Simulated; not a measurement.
Input

```yaml
crystal:
  lattice:
    - [0.0, 2.0519023287, 2.0519023287]
    - [2.0519023287, 0.0, 2.0519023287]
    - [2.0519023287, 2.0519023287, 0.0]
  atoms:
    - { symbol: Ag, position: [0.0, 0.0, 0.0] }
hamiltonian:
  xc: r2scan
  pseudopotentials:
    kind: paw
    paw:
      Ag: "pseudopotentials/Ag.paw"
basis:
  ecutwfc: 500
  fft_grid_basis: typed
kpoints:
  mp_grid: { grid: [7, 7, 7], shift: [0, 0, 0] }
magnetization:
  spin_polarized: false
scf:
  occupations: { method: fermi_dirac, width: 0.1 }
```

Terminal output

```
Engine: dft, x86_64-unknown-linux-gnu
Pseudopotentials: kind: paw
Pseudopotential: Ag, paw, valence charge 19, recommended cutoff 500 eV (meta_gga) 
Functional definition: r2SCAN
  parameter k0 = 0.174
  parameter k1 = 0.065
  parameter a1 = 4.9479
  exchange = r2scan_x(k0 = k0, k1 = k1, a1 = a1)
  correlation = r2scan_c
Crystal: 1 atoms, lattice volume = 17.278 Å³
Basis set: ecut = 500 eV, 411 PW (Γ), exchange–correlation on 96×96×96 points (64 copies of the dense FFT grid, shifted against one another)
Bands: 14, of which v1, the nominal top of the filled ones, is band 10 counted from 1 (9 counted from 0)
Symmetry: 48 space group operations
Space group: Fm-3m (ITA 225), of the structure as read, at distance tolerance 2.6e-5 Å
k-points: 20 of 343
Non-local potential: Ag, projectors of the file, l = 0: 3, l = 1: 2, l = 2: 2, l = 3: 1
PAW form: soft (Blöchl's): semilocal exchange-correlation on the pseudo side does not see the compensation charge
PAW frozen core: Ag, regenerated for the run's functional (the file was generated under x = pbe(κ = 0.804, μ = 0.2195149727645171), c = pbe(β = 0.06672455060314922))
PAW one-centre angular grid: Ag, 590 points (default); XC on 160 Gauss nodes
Initial density: superposition of atomic densities (neutral atoms: chi_scale 0, normalization atom), corrected by the library's trained network
Initial wavefunctions: pseudopotential atomic-orbital guess
Functional: x = r2scan, c = r2scan; τ floored in thin density (d = 2e-4 eV/Å³)
SCF iter   1: F=—  HF=-7604.001885 eV  |F-HF|=—  |Δ(HF+E_count)|=         —  Δρ=1.08e-2  dr2=1.87e-2  dr2_τ=5.81e-4  ethr=1.77e-3  ⟨swp⟩=4.4  Hψ=1424  notcnv=0
SCF iter   2: F=—  HF=-7603.999468 eV  |F-HF|=—  |Δ(HF+E_count)|=   2.42e-3  Δρ=6.15e-3  dr2=2.51e-3  dr2_τ=6.43e-4  ethr=9.84e-5  ⟨swp⟩=2.2  Hψ=589  notcnv=0  defer=1
SCF iter   3: F=—  HF=-7603.999023 eV  |F-HF|=—  |Δ(HF+E_count)|=   4.44e-4  Δρ=2.32e-3  dr2=4.44e-4  dr2_τ=2.47e-5  ethr=1.32e-5  ⟨swp⟩=2.5  Hψ=451  notcnv=0  defer=1
SCF iter   4: F=—  HF=-7603.998977 eV  |F-HF|=—  |Δ(HF+E_count)|=   4.62e-5  Δρ=4.61e-4  dr2=1.63e-5  dr2_τ=1.78e-6  ethr=2.34e-6  ⟨swp⟩=1.1  Hψ=285  notcnv=0  defer=1
SCF iter   5: F=—  HF=-7603.998978 eV  |F-HF|=—  |Δ(HF+E_count)|=   4.32e-7  Δρ=5.37e-5  dr2=2.25e-7  dr2_τ=2.59e-8  ethr=8.56e-8  ⟨swp⟩=1.8  Hψ=351  notcnv=0  defer=1
SCF iter   6: F=-7603.998978 eV  HF=-7603.998978 eV  |F-HF|=2.11e-9  |Δ(HF+E_count)|=   1.04e-7  Δρ=4.13e-6  dr2=9.91e-10  dr2_τ=1.51e-10  ethr=5.26e-10  ⟨swp⟩=2.2  Hψ=558  notcnv=0
SCF 1 converged in 6 iterations: F = -7603.998978 eV  dr2 = 9.91e-10
SCF converged after 6 iterations
Free energy (F): -7603.998978 eV
Harris-Foulkes:  -7603.998978 eV  (|F-HF|=2.11e-9)
Internal energy: -7603.995658 eV  (E = F + TS)
E sigma→0 (E₀):  -7603.997318 eV
Entropy (-TS):   -0.003319 eV (-3.319 meV/atom)
Fermi energy:    17.505198 eV
--- Per-component energies (eV) ---
  E_band       = -259.361421
  E_kinetic    = 528.032361
  E_local      = -2218.865944  (includes V_loc(G=0)·N_el)
  E_nonlocal   = 81.219657
  E_hartree    = 1010.760297
  E_xc         = -178.470164
  E_vxc        = -262.943653  (∫ρ·V_xc dr)
  E_paw        = -3922.349912  (= ΣΔE_a)
  E_vpaw       = -427.259279  (= ΣTr[D̂ρ^β])
  E_aug_tail   = 0.000065  (compensation charges beyond the density's cutoff)
  E_vtau       = 18.934488  (kinetic-family band-sum trace: ∫τ·v_τ [+ j·A + Jᵃ·Aᵃ] dr)
  E_ewald      = -2903.812707
  E_core_change = -0.509311  (= ΣΔE_core)
  E_smearing   = -0.003319  (= −TS)
  E_closure    = 0.000000  (closes the sum)
  Σ components = -7603.998978   (vs F -7603.998978, Δ=0.00e0)
```

The run behind this needed 0.3 s on 4 threads (processor not recorded). The program was a development build.
